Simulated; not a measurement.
The cell is TlSbTe2, ordered on the rocksalt lattice (R-3m) with 4 atoms a cell; cell and atoms were relaxed with r2SCAN. Space group R-3m (No. 166), trigonal; conventional cell a = 4.469 Å, c = 23.710 Å, 34.18 Å³ an atom. Tl is surrounded by 6 Te at 3.41 Å; Sb is surrounded by 6 Te at 3.10 Å; Te is surrounded by 3 Sb at 3.10 Å and 3 Tl at 3.41 Å.

```cif
data_structure
_symmetry_space_group_name_H-M 'P 1'
_symmetry_Int_Tables_number 1
_cell_length_a 8.3137
_cell_length_b 8.3137
_cell_length_c 8.3137
_cell_angle_alpha 31.183
_cell_angle_beta 31.183
_cell_angle_gamma 31.183
_cell_volume 136.70
loop_
_atom_site_label
_atom_site_type_symbol
_atom_site_fract_x
_atom_site_fract_y
_atom_site_fract_z
_atom_site_occupancy
Tl1 Tl 0.00000 0.00000 0.00000 1
Sb1 Sb 0.50000 0.50000 0.50000 1
Te1 Te 0.23920 0.23920 0.23920 1
Te2 Te 0.76080 0.76080 0.76080 1
```

4 runs of a PAW code on this cell differ in the functional (and in the settings that go with it). Levels are in eV from each run's valence top; v1 is the last filled band, c1 the first empty one.

Run A, mean stress -0.6 GPa (compression positive):
```
point     v5     v3     v1    c1    c2    c3
    Γ  -2.36  -1.46   0.00  0.41  1.19  1.19
    T  -2.34  -1.55  -0.80  1.41  1.50  1.50
   H₂  -4.56  -2.52  -1.32  2.05  2.07  3.37
    L  -3.76  -2.73  -1.97  2.63  2.80  3.43
   S₀  -4.42  -2.50  -0.91  1.28  2.83  2.95
    F  -3.90  -1.64  -0.38  0.69  0.99  1.57
```

Run B, mean stress -0.6 GPa (compression positive):
```
point     v5     v3     v1    c1    c2    c3
    Γ  -2.48  -1.53   0.00  0.90  1.73  1.73
    T  -2.45  -1.63  -0.85  1.94  2.05  2.05
   H₂  -4.72  -2.66  -1.41  2.60  2.61  4.00
    L  -3.90  -2.85  -2.06  3.21  3.39  4.02
   S₀  -4.58  -2.64  -0.97  1.79  3.44  3.56
    F  -4.05  -1.71  -0.41  1.20  1.50  2.11
```

Run C, mean stress 0.0 GPa (compression positive):
```
point     v5     v3     v1    c1    c2    c3
    Γ  -2.24  -1.36   0.00  0.31  0.97  0.97
    T  -2.21  -1.46  -0.78  1.20  1.26  1.26
   H₂  -4.26  -2.35  -1.21  1.83  1.86  3.05
    L  -3.53  -2.60  -1.84  2.37  2.50  3.20
   S₀  -4.12  -2.33  -0.84  1.11  2.55  2.69
    F  -3.66  -1.51  -0.35  0.57  0.83  1.35
```

Run D, mean stress -2.9 GPa (compression positive):
```
point     v5     v3     v1    c1    c2    c3
    Γ  -1.97  -1.12   0.00  0.10  0.95  0.95
    T  -1.95  -1.22  -0.76  1.13  1.25  1.25
   H₂  -3.97  -2.15  -1.15  1.69  1.70  2.88
    L  -3.22  -2.41  -1.62  2.21  2.42  2.94
   S₀  -3.81  -2.12  -0.72  0.94  2.44  2.47
    F  -3.35  -1.27  -0.34  0.33  0.73  1.27
```

Task: Match the runs to LDA, r2SCAN, HSE06, PBE0.

Result: A is HSE06, B is PBE0, C is r2SCAN, D is LDA. In order of the gap: LDA 0.10, r2SCAN 0.31, HSE06 0.41, PBE0 0.90 eV. The stress vanishes for r2SCAN, which relaxed the cell.

The calculation is spin-unpolarised, and the structure need not be a phase that has been made.

Spin-orbit coupling is left out; in compounds of Pb, Bi, Tl or Hg it can lower a gap by up to about 1 eV, split its edges or invert the bands.

The program warns that its thresholds are loose for a hybrid's stress.

Gaps or overlaps of about a tenth of an eV are at the limit of these meshes: between the points read a gap can be smaller or closed.

Wall times with 4 atoms in the input: LDA single point, 10 s; PBE band structure, 18 s; r2SCAN single point, 23 s; PBE relaxation, 63 s; r2SCAN relaxation, 77 s; PBE0 single point, 5.1 min; HSE06 single point, 5.5 min. They ran on 2 threads of Intel Xeon at 2.7 GHz. Launch command: `dft run input.yaml --threads 2 --pin off --max-ram 2211MiB --backend cpu --events-out ev --progress --plain --runs-dir out`. Each time covers all that its run computed. The hosts were shared with other jobs. The program was a development build.
